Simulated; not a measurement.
## Notes on Te$_{4}$Mo$_{3}$

```
CELL_PARAMETERS angstrom
5.15287 2.94677 3.91646
-5.18289 2.98886 3.92394
0.02145 -5.98230 3.95544
ATOMIC_POSITIONS crystal
Mo 0.95444 0.28832 0.12104
Mo 0.06305 0.93657 0.26518
Mo 0.27416 0.09820 0.98273
Mo 0.01623 0.74403 0.88402
Mo 0.90844 0.05062 0.75129
Mo 0.73561 0.93514 0.05326
Te 0.28111 0.28478 0.26353
Te 0.72675 0.66877 0.70610
Te 0.87762 0.61002 0.22000
Te 0.20545 0.84544 0.60018
Te 0.58786 0.23511 0.88438
Te 0.12016 0.37927 0.76697
Te 0.73393 0.10243 0.39571
Te 0.35152 0.78060 0.09218
```

The numbers come from plane-wave PAW DFT: PBE, no spin polarisation, 420 eV, 3×3×3 (shifted by 0.5, 0.5, 0.5 steps) k points, fermi-dirac occupations (width 0.1 eV). Nothing was relaxed.

Problem. What does the stress say?

Solution. The pressure is 5.5 GPa (compression positive), so with the atoms held at these fractions the cell would first expand; the forces are large, so a full relaxation may end otherwise. The principal stresses 3.4, 5.6, 7.6 GPa differ, so its shape would change too.

Problem. Is it stable against the elements?

Solution. 0.07 eV an atom against the elements' usual phases (free molecules for gases, crystals otherwise, with no correction for O₂ or N₂), so at this geometry it isn't bound against them. Relaxing would lower it.

Problem. Where is the largest force?

Solution. The largest is on Te7: 5.82 eV/Å, components (-0.73, -2.50, 5.20). It makes 163° with the line to a nearest neighbour, Mo3 at 2.36 Å, pointing away from it.

Problem. What happens at the Fermi level?

Solution. It is a metal, with about 10 states/eV a cell as the mean within 0.25 eV of the Fermi level, mostly Mo d (64 %) and Te p (31 %).

Origin: a strained cell with displaced atoms, so it need not be a known compound. Caveats: atoms or cell far from equilibrium.

It took 110 s on 2 threads of Arm Neoverse N1, with other jobs on the host, peak memory 1.1 GiB, starting from a saved density. The time holds forces, stress, DOS, ELF.
